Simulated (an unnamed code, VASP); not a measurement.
**Two plane-wave programs on Na3H**

```
Na H
1.0
     4.39166    0.00000    0.00000
    -2.19583    3.80329    0.00000
     0.00000    0.00000    4.08558
Na H
3 1
Direct
  0.50000 0.00000 0.00000
  0.00000 0.50000 0.00000
  0.50000 0.50000 0.00000
  0.00000 0.00000 0.00000
```

Alike in both runs: task relaxation of cell and atoms; functional PBE; k mesh 6 × 6 × 4; occupations gaussian, width 0.1 eV; no spin polarisation.

```csv
,VASP,unnamed code
version,VASP 6.6.1,unnamed code
potentials or method,"VASP PAW PBE potentials, release 64 (Na_pv, H)","scalar-relativistic, plane waves, PAW"
plane-wave cutoff (eV),600,420
valence electrons in the cell,22,28
```

VASP gave:

```
gap on the k mesh at the Fermi level, each at its own relaxed structure (eV) : none
relaxed volume (Å³/atom)                                                     : 29.24
relaxed cell length with the largest relative difference (Å)                 : 3.482
energy change over the relaxation (meV/atom)                                 : -948
```

Question: Estimate the unnamed code's values.

Answer: gap on the k mesh at the Fermi level, each at its own relaxed structure (eV): none; relaxed volume (Å³/atom): 28.66; relaxed cell length with the largest relative difference (Å): 3.453; energy change over the relaxation (meV/atom): -956.

A gap of «none» marks a metal or a gap that the smearing closes. The two sets of potentials don't hold the same shells in valence.

Caveats: the k mesh is coarse (spacing up to 0.38 Å⁻¹), so the values aren't converged; the volume moved by over 15 % (VASP).

Cost of the runs:

|  | VASP | unnamed code |
| --- | --- | --- |
| wall time | not given | 10 s |
| run on | 1 core | 1 thread |
| processor | Intel Xeon 6975P-C (Granite Rapids) | AMD EPYC 9R14 (Zen 4) |
| launch command | `mpirun -np 1 vasp_std > vasp.out` | `dft run input.yaml --threads 1 --pin off --max-ram 2560MiB --backend cpu --events-out ev --progress --plain --runs-dir out` |

Each run was timed once on a shared host, so it is rough. The unnamed code's time covers its whole relaxation, of 12 steps. The unnamed code was a development build.
